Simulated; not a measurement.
Two states of FeF2

```yaml
crystal:
  lattice:
    - [4.99370, 0.00000, 0.00000]
    - [0.00000, 4.99370, 0.00000]
    - [0.00000, 0.00000, 3.28262]
  atoms:
    - { symbol: Fe, position: [0.00000, 0.00000, 0.00000] }
    - { symbol: Fe, position: [0.50000, 0.50000, 0.50000] }
    - { symbol: F, position: [0.30400, 0.30400, 0.00000] }
    - { symbol: F, position: [0.69600, 0.69600, 0.00000] }
    - { symbol: F, position: [0.80400, 0.19600, 0.50000] }
    - { symbol: F, position: [0.19600, 0.80400, 0.50000] }
```

Single point with PBE, with U_eff = 3.56 eV on Fe d (all-electron-ortho-atomic projectors). Cutoff 420 eV, PAW datasets, 5×5×7 Γ-centred k mesh, fermi-dirac filling (width 0.0556 eV).

State A: Fe1 up, Fe2 up (collinear spin). State B: Fe1 up, Fe2 down (collinear spin).

Problem. Compare the two self-consistent states.

Solution. State B is lower by 5.3 meV an atom at zero smearing.

```json
{"state": "A", "free energy (meV/atom)": "5.3", "largest moment in a small sphere (μB)": "3.53", "net moment (μB/cell)": "8.00", "gap on mesh (eV)": "2.49", "pressure (GPa)": "-4.0", "largest force (eV/Å)": "0.23"}
{"state": "B", "free energy (meV/atom)": "0.0", "largest moment in a small sphere (μB)": "3.52", "net moment (μB/cell)": "0.00", "gap on mesh (eV)": "2.83", "pressure (GPa)": "-4.3", "largest force (eV/Å)": "0.24"}
```

Origin: a known structure type with other elements, at an estimated volume, so it need not be a known compound. Caveats: gaps of Fe, Co and Ni magnets come out low on these datasets; an odd or shifted mesh can miss the band edges, so this level's true gap may be smaller.

Of two timed runs behind this (inputs of 6 atoms), the shorter took 36 s of wall time and the longer 45 s, on one thread (processor not recorded). The program was a development build.
